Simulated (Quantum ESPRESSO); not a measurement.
TiAs:

```
CELL_PARAMETERS angstrom
0.00000 2.88157 2.88157
2.88157 0.00000 2.88157
2.88157 2.88157 0.00000
ATOMIC_POSITIONS crystal
Ti 0.00000 0.00000 0.00000
As 0.75000 0.75000 0.75000
```

The cell was built by a generator and needn't be a form met in nature.

```yaml
Program: Quantum ESPRESSO 7.5
Task: phonons
Functional: PBE
Dispersion: D3(BJ)
Potentials_or_basis: GBRV 1.5 PBE
Cutoff: 612 eV
Density_cutoff: 4898 eV
k_mesh: 8 × 8 × 8
Occupations: cold, width 0.2 eV
Spin: no spin polarisation
Mixing_beta: 0.5
Most_SCF_iterations: 120
SCF_threshold: 4e-10 Ry
```

The cell and the atoms were relaxed first, to 23.07 Å³/atom (a = 4.026 Å, b = 4.026 Å, c = 4.026 Å, α = 60.00°, β = 60.00°, γ = 60.00°), and the response was taken there.

Question: Where do the zone-centre optical modes lie?

Answer: T2 at 292 cm⁻¹ (IR and Raman).

Optical modes at Γ, degenerate ones joined:
| cm⁻¹ | components | symmetry | active in |
| --- | --- | --- | --- |
| 292 | 3 | T2 | IR and Raman |

Caveat: pairwise dispersion overbinds metals, which lowers pressure and volume.

The Quantum ESPRESSO run behind this took 5.1 min of wall time on one thread of Intel Xeon Platinum 8488C (Sapphire Rapids). The host was shared with other jobs, which can slow a run.
